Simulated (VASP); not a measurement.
# C3OH6 in VASP: a series of runs

One molecule, C3OH6, is run at these levels: PBE+D4, PBE+D3(BJ), HSE06+D3(BJ); tasks: single point.

Everything below comes from runs of VASP 6.6.1. Logs are shortened: lines on timing, memory, paths and dates and some standing lists are left out, and cuts for length are marked.

### 1 The structure

The cell holds a molecule in a box, 10 atoms: a = 14.736 Å, b = 15.236 Å, c = 15.736 Å, α = 90.00°, β = 90.00°, γ = 90.00°.

### 2 Single point, PBE+D4

Contents of INCAR:

```
ALGO = Normal
EDIFF = 1E-6
ENCUT = 400
GGA = PE
ISIF = 2
ISMEAR = 0
ISYM = 0
IVDW = 13
LASPH = T
LCHARG = F
LREAL = F
LWAVE = F
NBANDS = 23
NELM = 60
PREC = Accurate
SIGMA = 0.01
```

Contents of KPOINTS:

```
k-points
0
Gamma
  1 1 1
```

Contents of POSCAR:

```
H6C3O                                   
1.0
   14.7357819089      0.0000000000      0.0000000000
    0.0000000000     15.2357819089      0.0000000000
    0.0000000000      0.0000000000     15.7357819089
  C               O               H             
     3     1     6
Selective dynamics
Direct
     0.4932542829999988    0.4430135703999980    0.5451024154000024   F   F   F
     0.5252811783767233    0.4985238678584956    0.4696751405351109   T   T   T
     0.4850533606665612    0.5894220648381328    0.4702754903145103   T   T   T
     0.5262590614278678    0.6565918025601067    0.4532528421004972   T   T   T
     0.5197136958062734    0.3757640570987338    0.5410031287147937   T   T   T
     0.4186910626779892    0.4391108273289845    0.5466580382994126   T   T   T
     0.5159849120055587    0.4714283265174108    0.6057106980980117   T   T   T
     0.5995556512374510    0.5044974343340612    0.4662691730088051   T   T   T
     0.5026318578732494    0.4675719784195256    0.4097133657935995   T   T   T
     0.4112689210347137    0.5924187738328359    0.4881985787743499   T   T   T
```

Potentials or basis: VASP PAW PBE potentials, release 64 (C, O, H).

Command:

```
cat potpaw_PBE.64/C/POTCAR potpaw_PBE.64/O/POTCAR potpaw_PBE.64/H/POTCAR > POTCAR
mpirun -np 4 vasp_gam > vasp.out
```

OUTCAR:

```text
EDIFF = 1E-6
   ENCUT = 400
   GGA = PE
   ISIF = 2
   ISMEAR = 0
   ISYM = 0
   IVDW = 13
   LASPH = T
   LREAL = F
   NELM = 60
   PREC = Accurate

 ion  position               nearest neighbor table
   1  0.493  0.443  0.545-   5 1.10   7 1.10   6 1.10   2 1.53
   2  0.525  0.499  0.470-   8 1.10   9 1.11   3 1.51   1 1.53
   3  0.485  0.589  0.470-  10 1.12   4 1.22   2 1.51
   4  0.526  0.657  0.453-   3 1.22
   5  0.520  0.376  0.541-   1 1.10
   6  0.419  0.439  0.547-   1 1.10
   7  0.516  0.471  0.606-   1 1.10
   8  0.600  0.504  0.466-   2 1.10
   9  0.503  0.468  0.410-   2 1.11
  10  0.411  0.592  0.488-   3 1.12

IMPORTANT INFORMATION: All symmetrisations will be switched off!
NOSYMM: (Re-)initialisation of all symmetry stuff for point group C_1.

----------------------------------------------------------------------------------------

                                     Primitive cell

  volume of cell :    3532.8586

  direct lattice vectors                    reciprocal lattice vectors
    14.735781909  0.000000000  0.000000000     0.067862025  0.000000000  0.000000000
     0.000000000 15.235781909  0.000000000     0.000000000  0.065634964  0.000000000
     0.000000000  0.000000000 15.735781909     0.000000000  0.000000000  0.063549432

  length of vectors
    14.735781909 15.235781909 15.735781909     0.067862025  0.065634964  0.063549432

  position of ions in fractional coordinates (direct lattice)
     0.493254283  0.443013570  0.545102415
     0.525281178  0.498523868  0.469675141
     0.485053361  0.589422065  0.470275490
     0.526259061  0.656591803  0.453252842
     0.519713696  0.375764057  0.541003129
     0.418691063  0.439110827  0.546658038
     0.515984912  0.471428327  0.605710698
     0.599555651  0.504497434  0.466269173
     0.502631858  0.467571978  0.409713366
     0.411268921  0.592418774  0.488198579

  ion indices of the primitive-cell ions
   primitive index   ion index
                 1           1
                 2           2
                 3           3
                 4           4
                 5           5
                 6           6
                 7           7
                 8           8
                 9           9
                10          10

----------------------------------------------------------------------------------------
[... 52 lines left out ...]
   ISIF   =      2    stress and relaxation
   ISYM   =      0    0-nonsym 1-usesym 2-fastsym
   POTIM  = 0.5000    time-step for ionic-motion
   TEBEG  =    0.0;   TEEND  =   0.0 temperature during run
   PSTRESS=    0.0 pullay stress
   NELECT =      24.0000    total number of electrons
   NUPDOWN=      -1.0000    fix difference up-down
   EMIN   =  10.00;   EMAX   =-10.00  energy-range for DOS
   EFERMI =   0.00;   METHOD = LEGACY
   ISMEAR =     0;   SIGMA  =   0.01  broadening in eV -4-tet -1-fermi 0-gaus
   EFERMI_NEDOS =   21; number of points for ismear=-14 and -15
   IALGO  =     38    algorithm
   IMIX   =      4    mixing-type and parameters
     AMIX     =   0.40;   BMIX     =  1.00
     AMIX_MAG =   1.60;   BMIX_MAG =  1.00
  volume/ion in A,a.u.               =     353.29      2384.09
  Fermi-wavevector in a.u.,A,eV,Ry     =   0.310053  0.585916  1.307970  0.096133
  Thomas-Fermi vector in A             =   1.187332
   LORBIT       =      0    0 simple, 1 ext, 2 COOP (PROOUT), +10 PAW based schemes
   GGA     = PE    functional components
   LHFCALC =     F    Hartree Fock is set to
   AEXX    =    0.0000 exact exchange contribution
   IVDW    =    13    specifies the selected vdW correction
   LEPSILON=     F    determine dielectric tensor
   LRPA    =     F    only Hartree local field effects (RPA)
 non-spin polarized calculation
 Gauss-broadening in eV      SIGMA  =   0.01
  energy-cutoff  :      400.00
  volume of cell :     3532.86
 maximum number of plane-waves:     32086
   NGX = 49   NGY = 49   NGZ = 51

 number of electron      23.9999999 magnetization

 Free energy of the ion-electron system (eV)
  ---------------------------------------------------
  ext. energy  EPLUGINS =         0.00000000
  ---------------------------------------------------
  free energy    TOTEN  =       -55.63336787 eV

  energy without entropy =      -55.63336787  energy(sigma->0) =      -55.63336787

 E-fermi :  -5.6827     XC(G=0):  -0.4119

 val. band max:       -5.7681923955   @ k =   0.0000   0.0000   0.0000
 cond. band min:      -2.0259132789   @ k =   0.0000   0.0000   0.0000
 fundamental gap:      3.7422791167
 Fermi energy:        -5.6827406263

 k-point     1 :       0.0000    0.0000    0.0000
  band No.  band energies     occupation
      1     -26.1179      2.00000
      2     -19.6041      2.00000
      3     -16.2690      2.00000
      4     -14.1069      2.00000
      5     -11.6807      2.00000
      6     -10.9486      2.00000
[... 16 lines left out ...]
     23       0.9558      0.00000
     24       0.9874      0.00000

------------------------ aborting loop because EDIFF is reached ----------------------------------------

  DFT-D4 for vdW energy calculation

  Edisp (eV):   -0.13999

  FORCE on cell =-STRESS in cart. coord.  units (eV):
  Direction    XX          YY          ZZ          XY          YZ          ZX
  --------------------------------------------------------------------------------------
  -------------------------------------------------------------------------------------
  Total      -1.44547    -1.38843    -1.37418     0.09202    -0.00683     0.02842
  in kB      -0.65553    -0.62966    -0.62320     0.04173    -0.00310     0.01289
  external pressure =       -0.64 kB  Pullay stress =        0.00 kB

 VOLUME and BASIS-vectors are now :
 -----------------------------------------------------------------------------
  energy-cutoff  :      400.00
  volume of cell :     3532.86
      direct lattice vectors                 reciprocal lattice vectors
    14.735781909  0.000000000  0.000000000     0.067862025  0.000000000  0.000000000
     0.000000000 15.235781909  0.000000000     0.000000000  0.065634964  0.000000000
     0.000000000  0.000000000 15.735781909     0.000000000  0.000000000  0.063549432

 POSITION                                       TOTAL-FORCE (eV/Angst)
 -----------------------------------------------------------------------------------
      7.26849      6.74966      8.57761        -0.007187      0.043925     -0.026355
      7.74043      7.59540      7.39071         0.005547      0.010205      0.013516
      7.14764      8.98031      7.40015         0.021083      0.015324      0.005092
      7.75484     10.00369      7.13229        -0.014952     -0.001465      0.010877
      7.65839      5.72506      8.51311         0.000993      0.004401     -0.003822
      6.16974      6.69020      8.60209         0.001133     -0.018193      0.024221
      7.60344      7.18258      9.53133         0.008789     -0.014982      0.002468
      8.83492      7.68641      7.33711         0.002673     -0.024784      0.006707
      7.40667      7.12382      6.44716        -0.007574     -0.011830     -0.010340
      6.06037      9.02596      7.68219        -0.010505     -0.002601     -0.022365
 -----------------------------------------------------------------------------------
    total drift:                                0.000360      0.000203     -0.000512

  FREE ENERGIE OF THE ION-ELECTRON SYSTEM (eV)
  ---------------------------------------------------
  free  energy   TOTEN  =       -55.7733597785 eV

  energy  without entropy=      -55.7733597785  energy(sigma->0) =      -55.77335978
```

stdout:

```text
POSCAR found type information on POSCAR C O H
 POSCAR found :  3 types and      10 ions
 scaLAPACK will be used
 LDA part: xc-table for (Slater+PW92), standard interpolation
 -----------------------------------------------------------------------------
|                                                                             |
|           W    W    AA    RRRRR   N    N  II  N    N   GGGG   !!!           |
|           W    W   A  A   R    R  NN   N  II  NN   N  G    G  !!!           |
|           W    W  A    A  R    R  N N  N  II  N N  N  G       !!!           |
|           W WW W  AAAAAA  RRRRR   N  N N  II  N  N N  G  GGG   !            |
|           WW  WW  A    A  R   R   N   NN  II  N   NN  G    G                |
|           W    W  A    A  R    R  N    N  II  N    N   GGGG   !!!           |
|                                                                             |
|     The number of bands has been changed from the values supplied in        |
|     The orbitals not found in the WAVECAR file will be initialized with     |
|     random numbers, which is usually adequate. For correlated               |
|     calculations, however, you should redo the groundstate calculation.     |
|     I found NBANDS = 23. Now, NBANDS = 24.                                  |
|                                                                             |
 -----------------------------------------------------------------------------

 POSCAR, INCAR and KPOINTS ok, starting setup
 FFT: planning ... GRIDC
 FFT: planning ... GRID_SOFT
 FFT: planning ... GRID
 WAVECAR not read
 entering main loop
```

It took 38 s on 4 MPI ranks of Intel Xeon 6975P-C (Granite Rapids), shared host; peak memory 0.63 GiB.

What came out:

* Free energy: -55.7734 eV
* Largest force: 0.052 eV/Å
* Gap between the frontier levels: 3.74 eV
* Dispersion energy per atom: -0.014 eV

Forces on the atoms (eV/Å):
```
C   -0.007  0.044 -0.026
C    0.006  0.010  0.014
C    0.021  0.015  0.005
O   -0.015 -0.001  0.011
H    0.001  0.004 -0.004
H    0.001 -0.018  0.024
H    0.009 -0.015  0.002
H    0.003 -0.025  0.007
H   -0.008 -0.012 -0.010
H   -0.011 -0.003 -0.022
```

Caveat: the cutoff is under 1.25 times the usual one of these potentials, so pressure, stress and relaxed cells hold a basis-set (Pulay) error; the standard files for N, O and F lose accuracy on very short bonds.

### 3 Single point, PBE+D3(BJ)

INCAR: that of step 2 with these lines changed.

```diff
@@ -2,3 +2,3 @@
 EDIFF = 1E-6
-ENCUT = 400
+ENCUT = 520
 GGA = PE
@@ -7,3 +7,3 @@
 ISYM = 0
-IVDW = 13
+IVDW = 12
 LASPH = T
```

KPOINTS is that of step 2.

POSCAR is that of step 2.

Potentials or basis: VASP PAW PBE potentials, release 64 (C, O, H).

Command:

```
cat potpaw_PBE.64/C/POTCAR potpaw_PBE.64/O/POTCAR potpaw_PBE.64/H/POTCAR > POTCAR
mpirun -np 4 vasp_gam > vasp.out
```

OUTCAR:

```text
EDIFF = 1E-6
   ENCUT = 520
   GGA = PE
   ISIF = 2
   ISMEAR = 0
   ISYM = 0
   IVDW = 12
   LASPH = T
   LREAL = F
   NELM = 60
   PREC = Accurate
 IVDW          = 12

 ion  position               nearest neighbor table
   1  0.493  0.443  0.545-   5 1.10   7 1.10   6 1.10   2 1.53
   2  0.525  0.499  0.470-   8 1.10   9 1.11   3 1.51   1 1.53
   3  0.485  0.589  0.470-  10 1.12   4 1.22   2 1.51
   4  0.526  0.657  0.453-   3 1.22
   5  0.520  0.376  0.541-   1 1.10
   6  0.419  0.439  0.547-   1 1.10
   7  0.516  0.471  0.606-   1 1.10
   8  0.600  0.504  0.466-   2 1.10
   9  0.503  0.468  0.410-   2 1.11
  10  0.411  0.592  0.488-   3 1.12

IMPORTANT INFORMATION: All symmetrisations will be switched off!
NOSYMM: (Re-)initialisation of all symmetry stuff for point group C_1.

----------------------------------------------------------------------------------------

                                     Primitive cell

  volume of cell :    3532.8586

  direct lattice vectors                    reciprocal lattice vectors
[... 140 lines left out ...]
      3     -16.2635      2.00000
      4     -14.1020      2.00000
      5     -11.6776      2.00000
      6     -10.9445      2.00000
[... 16 lines left out ...]
     23       0.9620      0.00000
     24       0.9961      0.00000

------------------------ aborting loop because EDIFF is reached ----------------------------------------

 Edisp (eV)   -0.16112

 E8    (eV) :    -0.0448

  FORCE on cell =-STRESS in cart. coord.  units (eV):
  Direction    XX          YY          ZZ          XY          YZ          ZX
  --------------------------------------------------------------------------------------
  -------------------------------------------------------------------------------------
  Total      -0.23839    -0.16670    -0.16941    -0.03214    -0.01926     0.00822
  in kB      -0.10811    -0.07560    -0.07683    -0.01458    -0.00873     0.00373
  external pressure =       -0.09 kB  Pullay stress =        0.00 kB

 VOLUME and BASIS-vectors are now :
 -----------------------------------------------------------------------------
  energy-cutoff  :      520.00
  volume of cell :     3532.86
      direct lattice vectors                 reciprocal lattice vectors
    14.735781909  0.000000000  0.000000000     0.067862025  0.000000000  0.000000000
     0.000000000 15.235781909  0.000000000     0.000000000  0.065634964  0.000000000
     0.000000000  0.000000000 15.735781909     0.000000000  0.000000000  0.063549432

 POSITION                                       TOTAL-FORCE (eV/Angst)
 -----------------------------------------------------------------------------------
      7.26849      6.74966      8.57761        -0.024777      0.012457      0.017091
      7.74043      7.59540      7.39071         0.043228     -0.015201     -0.031414
      7.14764      8.98031      7.40015        -0.007140      0.053572      0.010629
      7.75484     10.00369      7.13229        -0.023931     -0.012049      0.014252
      7.65839      5.72506      8.51311        -0.010114      0.034639     -0.002270
      6.16974      6.69020      8.60209         0.032624     -0.015789      0.023511
      7.60344      7.18258      9.53133        -0.001861     -0.027309     -0.025312
      8.83492      7.68641      7.33711        -0.028836     -0.025883      0.008305
      7.40667      7.12382      6.44716         0.001816      0.000099      0.014481
      6.06037      9.02596      7.68219         0.018991     -0.004536     -0.029273
 -----------------------------------------------------------------------------------
    total drift:                               -0.000331     -0.000323     -0.000305

  FREE ENERGIE OF THE ION-ELECTRON SYSTEM (eV)
  ---------------------------------------------------
  free  energy   TOTEN  =       -55.7863517563 eV

  energy  without entropy=      -55.7863517563  energy(sigma->0) =      -55.78635176
```

Wall time 61 s (4 MPI ranks of Intel Xeon 6975P-C (Granite Rapids), shared host); peak memory 0.89 GiB.

What came out:

* Free energy: -55.7864 eV
* Largest force: 0.056 eV/Å
* Gap between the frontier levels: 3.74 eV
* Dispersion energy per atom: -0.016 eV

Forces on the atoms (eV/Å):
```
C   -0.025  0.012  0.017
C    0.043 -0.015 -0.031
C   -0.007  0.054  0.011
O   -0.024 -0.012  0.014
H   -0.010  0.035 -0.002
H    0.033 -0.016  0.024
H   -0.002 -0.027 -0.025
H   -0.029 -0.026  0.008
H    0.002  0.000  0.014
H    0.019 -0.005 -0.029
```

Levels at points of the mesh, in eV from the valence-band top:
```csv
k point,band 9,band 10,band 11,band 12,band 13,band 14,band 15,band 16
"(0.00, 0.00, 0.00)",-3.50,-3.20,-2.71,0.00,3.74,5.27,5.80,5.88
```

Caveat: the standard files for N, O and F lose accuracy on very short bonds. As with any semilocal functional, this PBE gap is likely too small.

### 4 Single point, PBE+D3(BJ)

INCAR: that of step 3 with these lines changed.

```diff
@@ -2,3 +2,3 @@
 EDIFF = 1E-6
-ENCUT = 520
+ENCUT = 250
 GGA = PE
```

KPOINTS is that of step 3.

POSCAR is that of step 3.

Command:

```
cat potpaw_PBE.64/C/POTCAR potpaw_PBE.64/O/POTCAR potpaw_PBE.64/H/POTCAR > POTCAR
mpirun -np 4 vasp_gam > vasp.out
```

Run time: 22 s. Hardware: 4 MPI ranks of Intel Xeon 6975P-C (Granite Rapids), shared host; peak memory 0.38 GiB.

The run converged, but a check on its numbers failed (symmetry, net force, bounds or a known fault of this set-up), so they aren't taken as properties of the molecule.

Caveat: the cutoff lies under the usual one of these potentials, so the numbers hold a large basis-set error; the standard files for N, O and F lose accuracy on very short bonds.

### 5 Single point, HSE06+D3(BJ)

POSCAR is that of step 4.

Contents of INCAR.step1:

```
ALGO = Normal
EDIFF = 1E-5
ENCUT = 400
GGA = PE
ISIF = 2
ISMEAR = 0
ISYM = 0
LASPH = T
LCHARG = F
LREAL = F
LWAVE = T
NBANDS = 23
NELM = 60
PREC = Accurate
SIGMA = 0.01
TIME = 0.4
```

Contents of INCAR.step2:

```
ALGO = Damped
EDIFF = 1E-6
ENCUT = 400
GGA = PE
HFSCREEN = 0.2
ISIF = 2
ISMEAR = 0
ISTART = 1
ISYM = 0
IVDW = 12
LASPH = T
LCHARG = F
LHFCALC = T
LREAL = F
LWAVE = F
NBANDS = 23
NELM = 60
PREC = Accurate
PRECFOCK = Fast
SIGMA = 0.01
TIME = 0.4
VDW_A1 = 0.383
VDW_A2 = 5.685
VDW_S6 = 1.0
VDW_S8 = 2.31
```

KPOINTS is that of step 4.

Command:

```
cat potpaw_PBE.64/C/POTCAR potpaw_PBE.64/O/POTCAR potpaw_PBE.64/H/POTCAR > POTCAR
cp INCAR.step1 INCAR
mpirun -np 4 vasp_gam > vasp.out
cp INCAR.step2 INCAR
mpirun -np 4 vasp_gam > vasp.out
```

Wall time 80 s (4 MPI ranks of Intel Xeon 6975P-C (Granite Rapids), shared host); peak memory 0.9 GiB.

Results (log left out):

```yaml
Free_energy: -65.2692 eV
Largest_force: 1.125 eV/Å
Gap_between_the_frontier_levels: 5.73 eV
Dispersion_energy_per_atom: -0.009 eV
```

Forces on the atoms (eV/Å):
```
C   -0.004  0.078 -0.017
C    0.016  0.027 -0.050
C    0.293  0.637 -0.099
O   -0.563 -0.941  0.252
H   -0.073  0.223 -0.022
H    0.236  0.026  0.024
H   -0.027 -0.106 -0.163
H   -0.238 -0.059  0.016
H    0.032  0.086  0.190
H    0.330  0.030 -0.130
```

Levels at points of the mesh, in eV from the valence-band top:
```tsv
k point	band 10	band 11	band 12	band 13	band 14	band 15
(0.00, 0.00, 0.00)	-3.06	-2.52	0.00	5.73	6.64	7.17
```

Caveat: the cutoff is under 1.25 times the usual one of these potentials, so pressure, stress and relaxed cells hold a basis-set (Pulay) error; the standard files for N, O and F lose accuracy on very short bonds; the PAW data sets were made with another functional, which shifts forces and pressure a little.

### 6 Overview

| level | cutoff (eV) | grid for exact exchange (PRECFOCK) | screening parameter | gap on the mesh (eV) | largest force (eV/Å) |
| --- | --- | --- | --- | --- | --- |
| PBE+D4 | 400 | - | - | 3.74 | 0.05 |
| PBE+D3(BJ) | 520 | - | - | 3.74 | 0.06 |
| HSE06+D3(BJ) | 400 | Fast | 0.2 1/A | 5.73 | 1.13 |

Alike in all rows: task single point; potentials or basis VASP PAW PBE potentials, release 64 (C, O, H); no spin polarisation; cell as given; k mesh 1 × 1 × 1; smearing gaussian 0.01 eV.

On the cell as given the gap runs from 3.74 eV (PBE+D3(BJ)) to 5.73 eV (HSE06+D3(BJ)).

Caveats: the standard files for N, O and F lose accuracy on very short bonds; the cutoff is under 1.25 times the usual one of these potentials, so pressure, stress and relaxed cells hold a basis-set (Pulay) error (some runs); the PAW data sets were made with another functional, which shifts forces and pressure a little (some runs).

Absolute energies hang on the potentials; compare differences alone.
